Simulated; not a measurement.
Level of theory: DFT PBE, scalar-relativistic, plane waves, PAW. All cells share a 420 eV cutoff and Γ-centred k meshes spaced at most about 0.3 Å⁻¹ (about 0.25 or finer for metals, 2π included). No spin polarisation in the final relaxations.

Each of these unrelaxed guesses is relaxed in cell and atoms within its symmetry. A guess keeps its type if space group and coordination stay and the shape of the cell changes little (axis ratios within about 15 %, angles within 6°); the volume may change.

1. CaSi2N3

```
CELL_PARAMETERS angstrom
4.05406 0.00000 0.00000
-2.02703 3.51092 0.00000
0.00000 0.00000 6.18795
ATOMIC_POSITIONS crystal
Ca 0.00000 0.00000 0.00424
Si 0.33333 0.66667 0.46451
Si 0.66667 0.33333 0.46451
N 0.50000 0.00000 0.02607
N 0.00000 0.50000 0.02607
N 0.50000 0.50000 0.02607
```

2. Hf5Br

```
CELL_PARAMETERS angstrom
0.00000 3.96696 3.96696
3.96696 0.00000 3.96696
3.96696 3.96696 0.00000
ATOMIC_POSITIONS crystal
Hf 0.37605 0.87186 0.37605
Hf 0.37605 0.37605 0.37605
Hf 0.75000 0.75000 0.75000
Hf 0.87186 0.37605 0.37605
Hf 0.37605 0.37605 0.87186
Br 0.00000 0.00000 0.00000
```

3. Mg3ZnTe

```
CELL_PARAMETERS angstrom
4.41580 0.00000 0.00000
0.00000 4.41580 0.00000
0.00000 0.00000 4.41580
ATOMIC_POSITIONS crystal
Mg 0.50000 0.00000 0.00000
Mg 0.00000 0.50000 0.00000
Mg 0.00000 0.00000 0.50000
Zn 0.00000 0.00000 0.00000
Te 0.50000 0.50000 0.50000
```

Question: Which guesses survive the relaxation?

Answer: Guesses 2 and 3 keep their type. Symmetry leaves only the cell edge free in guess 3, so these can't change.

```tsv
guess	kept	start group	end group	V start (Å³/atom)	V end	b/a and c/a, end over start	nearest neighbours start	nearest neighbours end
1	no	P6mm	P6/mmm	14.7	18.7	-	Ca 6, N 6, Si 3	Ca 6, N 2, Si 3
2	yes	F-43m	F-43m	20.8	24.0	1.00, 1.00	Br 16, Hf 6/16	Br 16, Hf 6/16
3	yes	Pm-3m	Pm-3m	17.2	25.8	1.00, 1.00	Mg 2, Te 12, Zn 6	Mg 2, Te 12, Zn 6
```

Neighbours count within 15 % of an atom's shortest distance; end groups are read at 0.02 Å (0.05 Å in metals).

These runs have no spin–orbit coupling, which can matter for Hf and Te. In CaSi2N3 P6/mmm an odd number of electrons in the primitive cell allows no gap without spin; a larger cell or a magnetic state could open one. A magnetic state wasn't ruled out in cells without spin, among them CaSi2N3 P6/mmm, Hf5Br F-43m. Cells relaxed within their symmetry can be saddle points.

In counts of neighbours, a slash parts the counts of unlike sites.

Time and hardware: 3 of the runs behind this (PBE cell relaxation; inputs of 5 to 6 atoms) took 29 s to 3.8 min of wall time each, on one thread of Arm Neoverse V1 or Arm Neoverse V2. Launch command: `dft run input.yaml --threads 1 --pin off --max-ram 2560MiB --backend cpu --events-out ev --progress --plain --runs-dir out`. The hosts were shared, so the times are rough. The program was a development build.
